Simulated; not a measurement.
Level of theory: DFT PBE, scalar-relativistic, plane waves, PAW. All cells share a 420 eV cutoff and Γ-centred k meshes spaced at most about 0.3 Å⁻¹ (about 0.25 or finer for metals, 2π included). No spin polarisation.

All energies are static (0 K, no zero-point motion).

Two relaxed structures of Ga2SbN3:

A.

```
Ga Sb N
1.0
     3.25246    0.00000    0.00000
    -1.62623    2.81671    0.00000
     0.00000    0.00000    9.17393
Ga Sb N
2 1 3
Direct
  0.66667 0.33333 0.32919
  0.33333 0.66667 0.04324
  0.00000 0.00000 0.67994
  0.66667 0.33333 0.55295
  0.33333 0.66667 0.27256
  0.00000 0.00000 0.99212
```

B.

```
Ga Sb N
1.0
     5.19217   -2.88784    0.00000
     5.19217    2.88784    0.00000
     0.00000    0.00000    5.55095
Ga Sb N
4 2 6
Direct
  0.49566 0.15167 0.50239
  0.15167 0.49566 0.00239
  0.50434 0.84833 0.00239
  0.84833 0.50434 0.50239
  0.20312 0.79688 0.55687
  0.79688 0.20312 0.05687
  0.17294 0.43507 0.65505
  0.56493 0.82706 0.65505
  0.82265 0.17735 0.45505
  0.43507 0.17294 0.15505
  0.82706 0.56493 0.15505
  0.17735 0.82265 0.95505
```

**Question.** Which is lower in energy, and by how much?

**Answer.** B is lower, by 71 meV/atom. A has space group P3m1 (No. 156), 14.0 Å³/atom and no gap on its mesh; B has space group Cmc2_1 (No. 36), 13.9 Å³/atom and a gap of 1.54 eV. Counting N atoms around Ga and Sb (those within 1.25 times the shortest such distance or 1.15 times the sum of covalent radii, 1.27 where that leaves under three), A has Ga 4, Sb 3 and B has Ga 4, Sb 4. Even the lower one lies +0.04 eV/atom against the reference forms of the elements (uncorrected), a margin that errors in the energy of the gaseous reference can exceed. In A, Ga on its first site is surrounded by 4 N at 1.95–2.05 Å; Sb is surrounded by 3 N at 2.21 Å; N on its first site has 1 Ga at 2.05 Å and 3 Sb at 2.21 Å; 3 more sites not described. In B, Ga has 4 N at 1.94–2.04 Å; Sb is surrounded by 4 N at 2.22–2.31 Å; N on a site of symmetry 1 has 3 Ga at 1.94–1.96 Å and 1 Sb at 2.31 Å; 1 more site not described. Both come from invented guesses.

Weakly bound directions are ill-defined at this level, which has no dispersion term (P3m1), and this can change margins and order among such cells. Spin–orbit coupling, which can matter for Sb, is left out. Kohn–Sham gaps at this level usually fall short of measured ones. The missing spin–orbit coupling can work the other way here. The zero gap of P3m1 may come from the functional, which often closes small gaps. Cells relaxed within their symmetry can be saddle points.
